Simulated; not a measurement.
# GaIr: one candidate of a structure search

Aim: relax a trial structure of GaIr and see where it ends.

Program: an electronic-structure code. Level of theory: DFT PBE, scalar-relativistic, plane waves, PAW. These are calculated values, not measurements.

## Step 1: Starting point

The structure is hexagonal, space group P6/mmm (No. 191). Conventional cell: a = 3.051 Å, b = 3.051 Å, c = 3.946 Å, α = 90.00°, β = 90.00°, γ = 120.00°. Around Ga (site symmetry 6/mmm) lie 2 Ir at 1.97 Å. Around Ir (site symmetry 6/mmm) lie 2 Ga at 1.97 Å.

Coordinates:

```
CELL_PARAMETERS angstrom
3.05071 0.00000 0.00000
-1.52535 2.64199 0.00000
0.00000 0.00000 3.94636
ATOMIC_POSITIONS crystal
Ga 0.00000 0.00000 0.00000
Ir 0.00000 0.00000 0.50000
```

A structure generator made this guess: random cell by space group and Wyckoff sites (P6/mmm, No. 191). Its size is a rough estimate.

## Step 2: The guess as it stands, on a coarse mesh

Contents of input.yaml:

```yaml
crystal:
  lattice:
    - [3.05070523, 0.0, 0.0]
    - [-1.52535262, 2.64198823, 0.0]
    - [0.0, 0.0, 3.94636152]
  atoms:
    - { symbol: Ga, position: [0.0, 0.0, 0.0] }
    - { symbol: Ir, position: [0.0, 0.0, 0.5] }
basis:
  ecutwfc: 420
kpoints:
  mp_grid: { grid: [6, 6, 4] }
hamiltonian:
  xc: pbe
scf:
  occupations: { method: gaussian, width: 0.1 }
  lower_state_search: "off"
output:
  forces: true
  stress: true
  eigenvalues: true
```

On the command line:

```
$ dft run input.yaml --threads 1 --pin off --max-ram 2560MiB --backend cpu --events-out ev --progress --plain --runs-dir out
```

The session goes on with these runs: a loose first relaxation; spin check on a coarse mesh; final relaxation.

What does the calculation give? Wanted: conventional cell; volume; energy over the elements; gap on the mesh.

The runs gave:

| quantity | value |
| --- | --- |
| symmetry at the end (tolerance 0.05 Å) | space group P6/mmm (No. 191) |
| conventional cell | a = 2.745 Å, b = 2.745 Å, c = 5.029 Å, α = 90.00°, β = 90.00°, γ = 120.00° |
| volume | 16.41 Å³/atom |
| energy over the elements | +0.26 eV/atom |
| gap on the mesh | none (metal) |

The space group P6/mmm (No. 191) is kept, and the volume per atom grows by 3.2 % from the first guess. With a positive formation energy it can't be a ground state. No finished test with a distortion of lower symmetry is shown, so the end may be a saddle point. Spin-orbit coupling is left out for Ir. Other magnetic orders were not searched.

Wall times with 2 atoms in the input, where recorded: PBE single point (2 runs), 2.6 to 6.5 s each; PBE cell relaxation (2 runs), 27 s to 1.9 min each. They ran on one thread of Intel Xeon at 2.5 GHz (Skylake/Cascade Lake). This isn't a like-for-like benchmark. The hosts were shared with other jobs. The program was a development build.
